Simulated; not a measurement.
Ga2AsP, ordered on the zincblende lattice (P-4m2) with 4 atoms a cell, relaxed with r2SCAN: 5 runs, each a calculation of independent-particle optics. The symmetry is P-4m2 (No. 115, tetragonal); a = 3.931 Å, c = 5.553 Å in the conventional setting, 21.46 Å³ an atom. P has 4 Ga at 2.38 Å; Ga has 2 P at 2.38 Å and 2 As at 2.43 Å; As has 4 Ga at 2.43 Å. Simulation only: spin-unpolarised, and no claim that this is the phase found in nature.

```
CELL_PARAMETERS angstrom
3.93133 0.00000 0.00000
0.00000 3.93133 0.00000
0.00000 0.00000 5.55318
ATOMIC_POSITIONS crystal
P 0.00000 0.00000 0.00000
Ga 0.00000 0.50000 0.75853
As 0.50000 0.50000 0.50000
Ga 0.50000 0.00000 0.24147
```

On meshes this coarse, single peaks can be features of the mesh. No local fields, no excitons; the zone sum runs over the cells of the mesh, and ε∞ includes the bands left out of the spectrum. Up to four peaks are listed, those above 15 % of the tallest and inside the complete range; the four can differ from row to row. Rows marked drawn have settings drawn at random (some not listed).

```tsv
functional	k mesh	broadening (eV)	scissors (eV)	range (eV)	settings	direct gap on the mesh before scissors (eV)	ε∞ xx	ε∞ yy	ε∞ zz	complete up to (eV)	tallest peaks of mean ε₂ (eV)
PBE	6×6×4	0.1	0.00	0–12	chosen	1.08	12.32	12.32	12.27	3.5	2.55
r2SCAN	6×6×4	0.1	0.00	0–12	chosen	1.57	10.48	10.48	10.46	3.8	2.95
LDA	6×6×4	0.1	0.00	0–12	chosen	0.87	13.29	13.29	13.23	3.4	2.40
PBE	6×6×4	0.1	0.89 (to HSE06)	0–12	chosen	1.08	10.16	10.16	10.13	4.4	3.45
PBE	8×8×6	0.25	2.50	0–15	drawn	1.08	7.90	7.90	7.89	5.5	5.20
```

Spin-orbit coupling is left out.

Timing: 5 timed runs behind this (inputs of 4 atoms) took 32 to 73 s of wall time each (median 33 s), on 4 threads of Arm Neoverse N1. Launch command: `dft run input.yaml --threads 4 --pin off --max-ram 3686MiB --backend cpu --events-out ev --progress --plain --runs-dir out`. The hosts were shared with other jobs. The program was a development build.
